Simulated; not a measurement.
**GaCo₃N, settings compared**

Launch command:

```bash
dft run input.yaml --threads 1 --pin off --max-ram 2560MiB --backend cpu --events-out ev --progress --plain --runs-dir out
```

Input:

```yaml
crystal:
  lattice:
    - [3.719267, 0.006686, 0.017228]
    - [0.006686, 3.709481, -0.001878]
    - [0.017228, -0.001878, 3.726941]
  atoms:
    - { symbol: Ga, position: [0.044272, 0.999631, 0.994716] }
    - { symbol: Co, position: [0.98171, 0.538214, 0.521802], spin: 1.0 }
    - { symbol: Co, position: [0.506482, 0.006921, 0.543676], spin: 1.1 }
    - { symbol: Co, position: [0.490779, 0.487487, 0.937542], spin: 1.0 }
    - { symbol: "N", position: [0.480625, 0.504942, 0.475146] }
kpoints:
  mp_grid: { grid: [5, 5, 5], shift: [0.0, 0.5, 0.5] }
magnetization:
  spin_polarized: true
scf:
  occupations: { method: fermi_dirac }
hamiltonian:
  pseudopotentials: { kind: paw }
  xc: r2scan
basis:
  ecutwfc: 500
output:
  forces: true
  stress: true
  eigenvalues: true
```

Origin of the cell: a cell with some sites substituted, so it need not be a known compound.

The smearing width isn't typed, so it takes its default of 0.1 eV.

Output of this run (shortened):

```
Pseudopotentials: kind: paw
Pseudopotential: Ga, paw, valence charge 13, recommended cutoff 500 eV (meta_gga), Ga.paw
Pseudopotential: Co, paw, valence charge 17, recommended cutoff 500 eV (meta_gga), Co.paw
Pseudopotential: N, paw, valence charge 5, recommended cutoff 500 eV (meta_gga), N.paw
Functional definition: r2SCAN
  exchange = r2scan_x(k0 = k0, k1 = k1, a1 = a1)
  correlation = r2scan_c
Crystal: 5 atoms, lattice volume = 51.418 Å³
Basis set: ecut = 500 eV, 1325 PW (Γ), exchange–correlation on 120×120×120 points (64 copies of the dense FFT grid, shifted against one another)
Bands: 44, of which v1, the nominal top of the filled ones, is band 35 counted from 1 (34 counted from 0)
Symmetry: 1 space group operations
[… 14 lines left out …]
Starting moments: Σ|m| = 3.1 μB on 3 of 5 sites
Functional: x = r2scan, c = r2scan; τ floored in thin density (d = 2e-4 eV/Å³)
SCF iter   1: F=—  HF=-19563.366833 eV  Δρ=4.89e-2  dr2=1.29e0  dr2_τ=7.27e-2  dr2_m=4.18e-1  M=3.158 μB ∫|m|=3.460 μB
SCF iter   2: F=—  HF=-19564.846773 eV  Δρ=3.16e-2  dr2=1.27e0  dr2_τ=1.07e-2  dr2_m=1.22e-2  M=3.183 μB ∫|m|=3.600 μB  defer=127  κ⁻¹=1.0e0(r=1)
SCF iter   3: F=—  HF=-19566.619800 eV  Δρ=2.45e-2  dr2=1.04e0  dr2_τ=7.80e-3  dr2_m=2.23e-3  M=3.178 μB ∫|m|=3.630 μB  defer=156  κ⁻¹=4.1e-2(r=2)
SCF iter   4: F=—  HF=-19569.426476 eV  Δρ=1.01e-2  dr2=3.46e-1  dr2_τ=2.09e-3  dr2_m=1.28e-3  M=3.156 μB ∫|m|=3.662 μB  defer=159  κ⁻¹=6.3e-3(r=3)
SCF iter   5: F=—  HF=-19569.237858 eV  Δρ=7.13e-3  dr2=1.03e-1  dr2_τ=1.61e-3  dr2_m=1.50e-3  M=3.149 μB ∫|m|=3.634 μB  defer=185  κ⁻¹=4.1e-3(r=4)
[… 10 lines left out …]
SCF iter  16: F=—  HF=-19569.327842 eV  Δρ=1.96e-5  dr2=4.54e-7  dr2_τ=3.72e-9  dr2_m=1.33e-8  M=3.170 μB ∫|m|=3.643 μB  defer=175  κ⁻¹=5.9e-6(r=8)
SCF iter  17: F=—  HF=-19569.327843 eV  Δρ=1.21e-5  dr2=1.12e-7  dr2_τ=1.88e-9  dr2_m=4.33e-9  M=3.170 μB ∫|m|=3.643 μB  defer=175  κ⁻¹=1.0e-5(r=8)
SCF iter  18: F=—  HF=-19569.327843 eV  Δρ=8.40e-6  dr2=4.95e-8  dr2_τ=1.10e-9  dr2_m=1.68e-9  M=3.170 μB ∫|m|=3.643 μB  defer=175  κ⁻¹=5.1e-5(r=8)
SCF iter  19: F=—  HF=-19569.327843 eV  Δρ=5.44e-6  dr2=2.55e-8  dr2_τ=3.86e-10  dr2_m=6.80e-10  M=3.170 μB ∫|m|=3.643 μB  defer=175  κ⁻¹=3.5e-5(r=8)
SCF iter  20: F=-19569.327843 eV  HF=-19569.327843 eV  Δρ=4.66e-6  dr2=2.62e-8  dr2_τ=1.03e-10  dr2_m=4.43e-10  M=3.170 μB ∫|m|=3.643 μB
SCF 1 converged in 20 iterations: F = -19569.327843 eV  dr2 = 2.62e-8
this state was not tested for a lower state beside it, because the mixer in use, unlike msr1, does not test its closes by its own steps (another_mixer; see scf.mixing.algorithm and scf.lower_state_search)
SCF converged after 20 iterations
Magnetization: 3.1699 μB (36.0849 up, 32.9151 down)
Absolute magnetization: 3.6432 μB (∫|ρ↑−ρ↓|, with the PAW one-centre terms)
Spin contamination: 0.0877 ħ² per cell (⟨S²⟩ above its minimum at these occupations)
Per-site moments (μB) at R_I (Å): [(-0.031307, 0.987316), (1.009492, 0.769634), (1.051649, 0.770338), (0.990605, 0.711719), (0.105078, 0.711719)]
Free energy (F): -19569.327843 eV
Harris-Foulkes:  -19569.327843 eV  (|F-HF|=1.29e-8)
Internal energy: -19569.252671 eV  (E = F + TS)
E sigma→0 (E₀):  -19569.290257 eV
Entropy (-TS):   -0.075171 eV (-15.034 meV/atom)
Fermi energy:    17.509327 eV
--- Per-component energies (eV) ---
  E_band       = -794.448338
  E_kinetic    = 1618.112478
  E_local      = -11017.905020  (includes V_loc(G=0)·N_el)
  E_nonlocal   = 1860.289764
  E_hartree    = 4757.338498
  E_xc         = -595.415716
  E_vxc        = -834.771678  (∫ρ·V_xc dr)
  E_paw        = -6715.621817  (= ΣΔE_a)
  E_vpaw       = -1986.930515  (= ΣTr[D̂ρ^β])
  E_aug_tail   = 0.000073  (compensation charges beyond the density's cutoff)
  E_vtau       = 52.083638  (kinetic-family band-sum trace: ∫τ·v_τ [+ j·A + Jᵃ·Aᵃ] dr)
  E_ewald      = -9474.482679
  E_core_change = -1.568253  (= ΣΔE_core)
[… 4 lines left out …]
  atom   1  Ga    -1.153785     0.158533     0.394464
  atom   2  Co     0.555364    -0.473001    -1.530190
  atom   3  Co     0.048767    -0.272269    -2.103424
  atom   4  Co     0.055250     0.429016     5.132233
  atom   5  N      0.494410     0.157726    -1.893021
  max |Σ_I F_I| component: 6.23e-5 eV/Å
--- Stress (GPa, compression-positive) ---
        5.038838      -0.904084      -3.061737
       -0.904036       9.259189       2.930807
       -3.061769       2.930823      13.079591
  P = ⅓ Tr σ = 9.1259 GPa (91.259 kbar)
```

The same input was run again with these changes:

1. `basis.ecutrho_ratio` default → 12; `scf.mixing.algorithm` default → msr1; `scf.mixing.beta` default → 0.5
2. `scf.occupations.method` fermi_dirac → cold; `scf.occupations.width` default → 0.05; `scf.n_extra_bands` default → 32
3. `hamiltonian.xc` r2scan → pbe; `scf.n_extra_bands` default → 32
4. `scf.occupations.method` fermi_dirac → cold; `scf.occupations.width` default → 0.05

```
 run        end  SCF iterations  P (GPa)  max force component (eV/Å)  moment (μB)  ΔE(σ→0) (meV/atom)
base  converged              20     9.13                       5.132         3.17                   0
   1  converged              19     9.13                       5.132         3.17                0.00
   2  converged              20     8.97                       5.195         3.18               -0.62
   3  converged              18    13.12                       4.949         2.18                   –
   4  converged              20     8.97                       5.195         3.18               -0.62
```

Energies are compared only where functional, datasets, charge and starting cell are the same.

Caveats of the base run: one start, so the magnetic state may not be the lowest; the given cell is far from equilibrium, with atoms too close or a volume far off; the k mesh is coarse if the cell is a metal.

The base run ran for 2.3 min on 1 thread of Arm Neoverse V2, on a shared host, peak memory 0.61 GiB, from the program's own first density.
